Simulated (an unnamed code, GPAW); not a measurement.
## A script for ScAlN2 (PBE in single-zeta orbitals)

These are simulated results from GPAW 26.7.0, not measurements. The cell was built from a prototype and was relaxed with r2SCAN in plane waves (unnamed code). It may be hypothetical. All runs are without spin polarisation.

The symmetry is P3m1 (No. 156, trigonal); a = 3.322 Å, c = 5.167 Å in the conventional setting, 12.35 Å³ an atom. Around Al lie 4 N at 1.88–1.98 Å; around Sc lie 4 N at 2.02–2.16 Å; around N lie 1 Al at 1.88 Å and 3 Sc at 2.02 Å; around N lie 3 Al at 1.98 Å and 1 Sc at 2.16 Å.

The basis is minimal: single zeta, one radial function for each shell that the log's basis lists. It describes the filled bands fairly and the empty ones poorly.

run.py reads:

```python
import json
from ase import Atoms
from gpaw import GPAW, PW, FermiDirac

atoms = Atoms(['Al', 'Sc', 'N', 'N'],
              cell=[[3.322298, 0.0, -0.0], [-1.661149, 2.877194, -0.0], [-0.0, -0.0, 5.166643]],
              scaled_positions=[[0.333333, 0.666667, -0.001006], [0.666667, 0.333333, 0.4857], [0.333333, 0.666667, 0.36206], [0.666667, 0.333333, 0.903246]],
              pbc=True)
calc = GPAW(mode='lcao', basis='sz(dzp)', h=0.2, xc='PBE', kpts={'size': (6, 6, 4), 'gamma': True},
            occupations=FermiDirac(0.02), maxiter=100, legacy_gpaw=True, txt='gpaw.txt')
atoms.calc = calc
res = {'energy': atoms.get_potential_energy(force_consistent=True)}
res['electrons'] = calc.get_number_of_electrons()
res['k'] = calc.get_ibz_k_points().tolist()
res['levels'] = [calc.get_eigenvalues(kpt=i).tolist() for i in range(len(res['k']))]
points = [[0.0, 0.0, 0.0], [0.5, 0.0, 0.0], [0.333333, 0.333333, 0.0], [0.0, 0.0, 0.5], [0.5, 0.0, 0.5], [0.333333, 0.333333, 0.5]]
bands = calc.fixed_density(kpts=points, symmetry='off', txt='bands.txt')
res['points'] = [bands.get_eigenvalues(kpt=i).tolist() for i in range(len(points))]
json.dump(res, open('results.json', 'w'))
print('free energy (eV):', round(res['energy'], 5))
```

Command: `python run.py`.

The log gpaw.txt, trimmed of paths, versions and times, then the last line on the terminal. An iter line gives the energy in eV and the logarithms of the changes of orbitals (plane waves alone) and density (c: converged):

```
___ ___ ___ _ _ _
 |   |   |_  | | | |

 | | | | | . | | | |

 |__ |  _|___|_____|  26.7.0
 |___|_|

Input parameters:
  basis: sz(dzp)
  h: 0.2
  kpts: {gamma: True,
         size: (6, 6, 4)}
  maxiter: 100
  mode: lcao
  occupations: {fixmagmom: False,
                name: fermi-dirac,
                width: 0.02}
  xc: PBE

System changes: positions, numbers, cell, pbc, initial_charges, initial_magmoms

Initialize ...

species:
  Al:
    name:    Aluminium
    Z:       13.0
    valence: 3
    core:    10
    charge:  0.0  # [|e|]
    compensation charges:
      type: gauss
      rc: 0.34  # [Å]
      lmax: 2
    cutoffs:
      filter: 1.91  # [Å]
      core: 2.36  # [Å]
    projectors
    | kind |    occ | energy [eV] | rcut [Å] |

    |------|--------|-------------|----------|

    |   3s |  2.000 |      -7.753 |    1.085 |

    |   3p |  1.000 |      -2.712 |    1.085 |

    |    s |        |      19.459 |    1.085 |

    |    p |        |      24.499 |    1.085 |

    |    d |        |       0.000 |    1.085 |

    LCAO basis set for Al:
      Name: sz(dzp)
      Number of radial functions: 2
      Number of spherical harmonics: 4
        l=0, rc=7.8750 Bohr: 3s-sz confined orbital
        l=1, rc=10.4219 Bohr: 3p-sz confined orbital
      Number of RI-basis functions 0

  Sc:
    name:    Scandium
    Z:       21.0
    valence: 11
    core:    10
    charge:  0.0  # [|e|]
    compensation charges:
      type: gauss
      rc: 0.39  # [Å]
      lmax: 2
    cutoffs:
      filter: 2.14  # [Å]
      core: 1.08  # [Å]
    projectors
    | kind |    occ | energy [eV] | rcut [Å] |

    |------|--------|-------------|----------|

    |   3s |  2.000 |     -55.031 |    1.228 |

    |   4s |  2.000 |      -4.183 |    1.228 |

    |   3p |  6.000 |     -33.625 |    1.281 |

    |   4p |  0.000 |      -1.467 |    1.281 |

    |   3d |  1.000 |      -3.233 |    1.196 |

    |    d |        |      23.979 |    1.196 |

    LCAO basis set for Sc:
      Name: sz(dzp)
      Number of radial functions: 5
      Number of spherical harmonics: 13
        l=0, rc=3.6250 Bohr: 3s-sz confined orbital
        l=0, rc=10.2500 Bohr: 4s-sz confined orbital
        l=1, rc=4.1406 Bohr: 3p-sz confined orbital
        l=1, rc=13.3438 Bohr: 4p-sz confined orbital
        l=2, rc=7.4062 Bohr: 3d-sz confined orbital
      Number of RI-basis functions 0

  N:
    name:    Nitrogen
    Z:       7.0
    valence: 5
    core:    2
    charge:  0.0  # [|e|]
    compensation charges:
      type: gauss
      rc: 0.18  # [Å]
      lmax: 2
    cutoffs:
      filter: 1.11  # [Å]
      core: 0.96  # [Å]
    projectors
    | kind |    occ | energy [eV] | rcut [Å] |

    |------|--------|-------------|----------|

    |   2s |  2.000 |     -18.583 |    0.603 |

    |   2p |  3.000 |      -7.089 |    0.529 |

    |    s |        |       8.629 |    0.603 |

    |    p |        |      20.123 |    0.529 |

    |    d |        |       0.000 |    0.577 |

    LCAO basis set for N:
      Name: sz(dzp)
      Number of radial functions: 2
      Number of spherical harmonics: 4
        l=0, rc=4.8594 Bohr: 2s-sz confined orbital
        l=1, rc=6.0625 Bohr: 2p-sz confined orbital
      Number of RI-basis functions 0

Reference energy: -30355.749394  # eV

Spin-paired calculation

Convergence criteria:
 Maximum [total energy] change in last 3 cyles: 0.0005 eV / valence electron
 Maximum integral of absolute [dens]ity change: 0.0001 electrons / valence electron
 Maximum integral of absolute [eigenst]ate change: 4e-08 eV^2 / valence electron
 Maximum number of scf [iter]ations: 100
 (Square brackets indicate name in SCF output, whereas a 'c' in
 the SCF output indicates the quantity has converged.)

Symmetries present (total): 1

  ( 1  0  0)
  ( 0  1  0)
  ( 0  0  1)

144 k-points: 6 x 6 x 4 Monkhorst-Pack grid + [1/12,1/12,1/8]
76 k-points in the irreducible part of the Brillouin zone
       k-points in crystal coordinates                weights
   0:     0.00000000    0.00000000    0.00000000          1/144
   1:     0.00000000    0.00000000    0.25000000          2/144
   2:     0.00000000    0.00000000    0.50000000          1/144
   3:     0.00000000    0.16666667   -0.25000000          2/144
   4:     0.00000000    0.16666667    0.00000000          2/144
   5:     0.00000000    0.16666667    0.25000000          2/144
   6:     0.00000000    0.16666667    0.50000000          2/144
   7:     0.00000000    0.33333333   -0.25000000          2/144
   8:     0.00000000    0.33333333    0.00000000          2/144
   9:     0.00000000    0.33333333    0.25000000          2/144
          ...
  75:     0.50000000    0.50000000    0.50000000          1/144

Wave functions: LCAO
  Diagonalizer: Serial LAPACK
  Atomic Correction: dense with blas
  Data-type: complex

Occupation numbers: Fermi-Dirac:
  width: 0.0200  # eV

Eigensolver
   LCAO using direct dense diagonalizer

Densities:
  Coarse grid: 16*16*24 grid
  Fine grid: 32*32*48 grid
  Total Charge: 0.000000

Density mixing:
  Method: separate
  Backend: msr1
  Linear mixing parameter: 0.05
  old densities: 10
  Width of damping distribution: 1.1
  Damping of long wavelength oscillations: 20

Hamiltonian:
  XC and Coulomb potentials evaluated on a 32*32*48 grid
  Using the PBE Exchange-Correlation functional
  Interpolation: tri-quintic (5. degree polynomial)
  Poisson solver: FastPoissonSolver using
    Stencil: 8*3+1=25 point O(h^6) finite-difference Laplacian
    FFT axes: [np.int64(0), np.int64(1), np.int64(2)]
    FST axes: []

XC parameters: PBE with 2 nearest neighbor stencil

Total number of cores used: 1

Number of atoms: 4
Number of atomic orbitals: 25
Number of bands in calculation: 19
Number of valence electrons: 24
Bands to converge: occupied
Positions:
   0 Al    -0.000002    1.918130   -0.005198    ( 0.0000,  0.0000,  0.0000)
   1 Sc     1.661151    0.959064    2.509439    ( 0.0000,  0.0000,  0.0000)
   2 N     -0.000002    1.918130    1.870635    ( 0.0000,  0.0000,  0.0000)
   3 N      1.661151    0.959064    4.666750    ( 0.0000,  0.0000,  0.0000)

Unit cell:
           periodic     x           y           z      points  spacing
  1. axis:    yes    3.322298    0.000000   -0.000000    16     0.1798
  2. axis:    yes   -1.661149    2.877194   -0.000000    16     0.1798
  3. axis:    yes   -0.000000   -0.000000    5.166643    24     0.2153

  Lengths:   3.322298   3.322298   5.166643
  Angles:   90.000000  90.000000 120.000004

Effective grid spacing dv^(1/3) = 0.2003

iter:   1   -31.251666        c
iter:   2   -30.305617        c -0.81
iter:   3   -27.743081        c -0.87
iter:   4   -27.672647        c -1.44
iter:   5   -27.666805        c -1.64
iter:   6   -27.664024c       c -2.10
iter:   7   -27.663700c       c -2.77
iter:   8   -27.663669c       c -3.27
iter:   9   -27.663652c       c -3.66
iter:  10   -27.663652c       c -4.63c

Converged after 10 iterations.

Energy contributions relative to reference atoms: (reference = -30355.749394)

Kinetic:        +22.759664
Potential:      -20.321581
External:        +0.000000
XC:             -31.445563
Entropy (-ST):   -0.000000
Local:           +1.343829
SIC:             +0.000000
--------------------------
Free energy:    -27.663652
Extrapolated:   -27.663652

Showing only first 2 kpts
 Kpt  Band  Eigenvalues  Occupancy
  0    10      5.28529    2.00000
  0    11      5.59087    2.00000
  0    12      9.14446    0.00000
  0    13     10.72619    0.00000

  1    10      5.29241    2.00000
  1    11      5.29966    2.00000
  1    12      9.81641    0.00000
  1    13     10.87046    0.00000

Fermi level: 7.48996

Gap: 3.159 eV
Transition (v -> c):
  (s=0, k=57, n=11, [0.33, 0.33, 0.50]) -> (s=0, k=57, n=12, [0.33, 0.33, 0.50])
No difference between direct/indirect transitions

free energy (eV): -27.66365
```

The gap in the log is over the mesh alone; results.json adds the listed points. PBE in single-zeta orbitals gives a gap of 3.16 eV. On the same cell, plane-wave PBE (unnamed code, 12×12×6 k points and the special points) gives a gap of 3.21 eV and r2SCAN a gap of 3.61 eV; on shared hosts these took about 9.8 and 25 core-seconds on the 4-atom cell. Semilocal gaps usually lie below measured ones.
